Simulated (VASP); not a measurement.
The system is PdS2.

```
Pd S
1.0
     3.51405    0.00000    0.00000
    -1.75703    3.04326    0.00000
     0.00000    0.00000    5.66889
Pd S
1 2
Direct
  0.00000 0.00000 0.00000
  0.33333 0.66667 0.25200
  0.66667 0.33333 0.74800
```

The cell comes from a database or a generator and needn't be the stable form of this composition.

Base run:

```yaml
Program: VASP 6.6.1
Functional: LDA
Potentials_or_basis: VASP PAW LDA potentials, release 64 (Pd, S)
Cutoff: 520 eV
k_mesh: 6 × 6 × 4
Occupations: gaussian, width 0.05 eV
Spin: collinear spin, ferromagnetic start
Starting_moments: "[0.5, 0.0, 0.0] μB"
Hubbard_terms: Pd d U = 5 eV
```

Its results: pressure -15.9 GPa; largest force 2.013 eV/Å.

Task: The run is repeated on the same cell with these changes: hubbard terms from Pd d U = 5 eV to Pd d U = 2 eV; fixed moment from none to 2 μB. What comes out?

Result: Pressure -10.6 GPa; site moments Pd +0.60; S +0.45 μB; largest force 0.732 eV/Å.

Caveats: forces of over 1 eV/Å show positions far from the minimum, so gaps and moduli don't describe the material at rest (some runs); the moment is held away from its start (some runs); the total moment is fixed, so each spin has its own Fermi level (some runs).

Of two timed runs behind this (LDA+U single point; inputs of 3 atoms), the shorter took 26 s of wall time and the longer 30 s, on one MPI rank of Intel Xeon Platinum 8488C (Sapphire Rapids). Launch command: `mpirun -np 1 vasp_std > vasp.out`. The hosts were shared, so the times are rough.
